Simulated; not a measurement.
**PaPtGe (BaPtSb-type structure)**

Computed with an electronic-structure code (plane waves, PAW, 420 eV cutoff): LDA, scalar-relativistic, collinear spin, Γ-centred 8×8×8 mesh, 0.05 eV Gaussian smearing. The datasets are the program's generated set soft_2.

```cif
data_structure
_symmetry_space_group_name_H-M 'P 1'
_symmetry_Int_Tables_number 1
_cell_length_a 4.2780
_cell_length_b 4.2780
_cell_length_c 3.6222
_cell_angle_alpha 90.000
_cell_angle_beta 90.000
_cell_angle_gamma 120.000
_cell_volume 57.41
loop_
_atom_site_label
_atom_site_type_symbol
_atom_site_fract_x
_atom_site_fract_y
_atom_site_fract_z
_atom_site_occupancy
Pa1 Pa 0.00000 0.00000 0.00000 1
Pt1 Pt 0.66667 0.33333 0.50000 1
Ge1 Ge 0.33333 0.66667 0.50000 1
```

The start was a prototype's sites filled with these elements, not a measured cell.

Magnetic state: non-magnetic, site spin moments none.

Cell and atoms are those of this level's equilibrium.

Path: Γ–M–K–Γ–A–L–H–A | L–M | H–K, with Γ = (0.000, 0.000, 0.000), M = (0.500, 0.000, 0.000), K = (0.333, 0.333, 0.000), A = (0.000, 0.000, 0.500), L = (0.500, 0.000, 0.500), H = (0.333, 0.333, 0.500) in reciprocal vectors of the calculation's cell.

Task: Is it a metal or an insulator, and if it has a gap, where are the band edges on this path?

Result: A metal: bands cross the Fermi level.

Bands as a text map, energy in eV from the Fermi level (dashes), each leg drawn with the same width, + spin up, o spin down, # both:
```
  1.71 |     ##     #####         #### #              # ##      #        ##
  1.43 |    # ###### ##  #       #    # #######      # #  #########   ### #
  1.14 |####     ####  ## ######################################   ####### 
  0.86 |###########################   #########      ###  #########  ######
  0.57 |   #################       ################################## #####
  0.29 |       ##   ####                      #######        ########### ##
  0.00 |-----#############---------##--------------------#--#-----#--#----#
 -0.29 |#######          ######  ##  ##    ########    ## ##    ## ##    # 
 -0.57 |   #               #      #### ## #        #  # ##     #        #  
 -0.86 | ###                #  ###   ##  #       ## ## ##     #    #   #   
 -1.14 |### ####           #####                #  #  #      #   ## # #    
 -1.43 |        ##        #   #       ##       #    ##      #   #    #     
 -1.71 |##               #  ##  #       #########  ##  #  ##   #    ##     
 -2.00 |  #       #        #           #      #  ##  #        #    #       
 -2.29 |   #       #    #        #      ######            ##          #    
 -2.57 |            #  #  #       ###### #   #############   #     ##      
 -2.86 |    #        ##                 # # #               #          # ##
 -3.14 |                 #             # ###         #    ####       ####  
 -3.43 |     #       ###                    ###     #  #     #       #   ##
 -3.71 |         ####   ##            #        #####          #    ## #    
 -4.00 |#########    ###  #######        #############    ###########  # ##
 -4.29 |       ######    ##      ##  # ##    #######  ###     ###########  
 -4.57 |     #############       # ####   ###    ## #   ###################
 -4.86 |   #### #### # ## #     # ##           ##  # #      #           #  
 -5.14 |#####         #  #######    ##  #######     ### ####             ##
 -5.43 |###          #     ###        ####  #         ##   #            #  
 -5.71 | #          #  #    # ###     ##     #       ##     #          #   
 -6.00 |  #       ##       #     ######       #     #  ###   ##       #    
        Γ      M      K      Γ      A      L      H      AL       MH      K
```

The calculation's cell holds 45 valence electrons, an odd number. Without magnetic order each band takes two, so one stays part-filled and the crystal must be a metal. (Only strong correlation, outside this picture, could make a Mott insulator of it.)

For elements this heavy, spin–orbit coupling would shift levels and gaps; it isn't included here. The run wasn't fully tested for a lower electronic state. The starting moments died out; a magnetic state reached from other starts isn't excluded. A displaced or strained copy of the relaxed cell lay 1.1 meV/atom lower, so the structure isn't a true minimum at this level, unless the mesh, which matters in a metal, makes it so.

Timing: of two timed runs behind this (inputs of 3 atoms), the shorter needed 12 s of wall time and the longer 33 s, on 4 threads (processor not recorded). For example: LDA single point, 12 s. The program was a development build.
